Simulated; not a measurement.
# What a trial cell of CaP2Ru2 relaxes into

Method: DFT PBEsol, scalar-relativistic, plane waves, PAW. Cutoff 420 eV, Γ-centred k mesh, Gaussian smearing, no spin polarisation in the final step.

CaP2Ru2 was placed on the sites of a reported Si2N2O cell (Cmc2_1, No. 36), with Ca in place of O, P in place of Si, Ru in place of N, at a guessed volume.

```
CELL_PARAMETERS angstrom
5.06156 -3.13487 0.00000
5.06156 3.13487 0.00000
0.00000 0.00000 5.53467
ATOMIC_POSITIONS crystal
Ca 0.78750 0.21250 0.23000
Ca 0.21250 0.78750 0.73000
P 0.02780 0.33380 0.26900
P 0.97220 0.66620 0.76900
P 0.66620 0.97220 0.26900
P 0.33380 0.02780 0.76900
Ru 0.09130 0.34410 0.62400
Ru 0.90870 0.65590 0.12400
Ru 0.65590 0.90870 0.62400
Ru 0.34410 0.09130 0.12400
```

Cell and atoms relax at zero pressure; the relaxation can't lower the symmetry of the start. After a coarse first stage the cell is made exact in the group found at 0.06 Å.

Energies over the elements count from the elements' standard structures at the same level, with no empirical corrections.

Task: Describe the relaxed structure.

Result: It keeps Cmc2_1 (No. 36), but not the shape of the type it started on. Conventional cell: a = 9.179 Å, b = 7.201 Å, c = 5.410 Å. Around Ca lie 4 P at 2.86–2.97 Å, 2 P at 3.20 Å, 8 Ru at 3.31–3.48 Å and 2 Ca at 3.68 Å (next P at 4.04 Å); around P lie 3 Ru at 2.23–2.26 Å; Ru has 3 P at 2.23–2.26 Å and 1 Ru at 2.50 Å.

```
Ca P Ru
1.0
     4.58964   -3.60027    0.00000
     4.58964    3.60027    0.00000
     0.00000    0.00000    5.40968
Ca P Ru
2 4 4
Direct
  0.67320 0.32680 0.15945
  0.32680 0.67320 0.65945
  0.12490 0.40287 0.28770
  0.87510 0.59713 0.78770
  0.59713 0.87510 0.28770
  0.40287 0.12490 0.78770
  0.03484 0.23799 0.64058
  0.96516 0.76201 0.14058
  0.76201 0.96516 0.64058
  0.23799 0.03484 0.14058
```

Task: What are its volume, energy, density and gap?

Result: The volume per atom is 17.88 Å³, the density is 5.65 g/cm³ and the energy over the elements is -0.51 eV/atom. The gap on the 8×8×8 mesh is 0 eV (a metal).

The final run used a 8×8×8 mesh on its 10-atom cell and 0.10 eV smearing. The k mesh leaves about 4 meV/atom of noise in metals. A structure relaxed within its symmetry needn't be a true minimum.

Cost: 3 runs of about 25 core-minutes in all, on Arm Neoverse V1 (shared hosts).